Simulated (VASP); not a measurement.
Input of a VASP 6.6.1 run:

File INCAR:

```
SYSTEM = CsBr
PREC = Accurate
ENCUT = 520
EDIFF = 1E-6
ISMEAR = 0
SIGMA = 0.01
LREAL = .FALSE.
LASPH = .TRUE.
NELM = 100
ALGO = Normal
ISIF = 2
LWAVE = .FALSE.
LCHARG = .FALSE.
GGA = PS
NBANDS = 15
```

Contents of KPOINTS:

```
regular mesh
0
G
  4 4 4
  0 0 0
```

The input POSCAR:

```
CsBr
1.0
    0.0000000000      4.0917654322      4.0917654322
    4.0917654322      0.0000000000      4.0917654322
    4.0917654322      4.0917654322      0.0000000000
Cs Br
1 1
Direct
    0.0000000000      0.0000000000      0.0000000000
    0.2500000000      0.2500000000      0.2500000000
```

Potentials or basis: VASP PAW PBE potentials, release 64 (Cs_sv, Br).

Run with:

```bash
$ cat potpaw_PBE.64/Cs_sv/POTCAR potpaw_PBE.64/Br/POTCAR > POTCAR
$ mpirun -np 1 vasp_std > vasp.out
```

(1) What does it give for the band gap on the k mesh?

(2) Predict the pressure.

## Answers

(1) 4.04 eV, indirect (least direct gap 4.23 eV).

(2) -0.4 GPa.

Caveat: the PAW data sets were made with another functional, which shifts forces and pressure a little; spin-orbit coupling is left out, which moves the levels of the heavy elements.

Run time: the PBEsol single point behind this (2 atoms in its input) took 22 s of wall time on one MPI rank of Intel Xeon Platinum 8488C (Sapphire Rapids). The host was shared with other jobs.
